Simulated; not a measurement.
Method: DFT PBE, scalar-relativistic, plane waves, PAW. All cells share a 420 eV cutoff and Γ-centred k meshes spaced about 0.3 Å⁻¹ or finer (0.25 for metals, 2π included). No spin polarisation.

A search over trial structures of Be2CdSe gave this relaxed cell.

```xyz
8
Lattice="3.8064 0.0000 0.0000 -1.9032 3.2965 0.0000 0.0000 0.0000 11.1012" Properties=species:S:1:pos:R:3 pbc="T T T"
Be    0.0000    2.1976   10.3081
Be    1.9032    1.0988   10.2415
Be    0.0000    2.1976    2.7500
Be    0.0000    0.0000   10.9009
Cd    0.0000    0.0000    8.4527
Cd    1.9032    1.0988    6.4033
Se    0.0000    2.1976    4.9412
Se    0.0000    0.0000    2.0410
```

Question: Does it survive phonon and random-displacement tests?

Answer: As far as tested, yes. The phonons at Γ show no imaginary mode. (Phonon run: 12×12×4 k mesh, Gaussian smearing of 0.10 eV.) After random moves of the atoms it relaxes back. Other q points weren't tested. The optical modes at Γ run from 51 to 563 cm⁻¹. Be on its first site has 6 Be at 2.20–2.28 Å and 3 Cd at 2.88 Å; Be on its second site is surrounded by 6 Be at 2.20–2.29 Å and 3 Cd at 2.83 Å; Cd on its first site has 1 Be at 2.45 Å, 6 Be at 2.83–2.88 Å and 3 Cd at 3.00 Å; Se on its first site has 1 Be at 2.19 Å and 3 Cd at 2.64 Å; 4 more sites not described.

Phonons of metals hang on the k mesh and the smearing.

Wall time of the runs, where recorded: PBE cell relaxation (8 atoms), 8.1 min on one thread; PBE phonon run, 32 min on 3 threads. They ran on Intel Xeon at 2.5 GHz (Skylake/Cascade Lake). The times give a sense of scale, and aren't a controlled comparison. The hosts were shared, and the program was a development build.
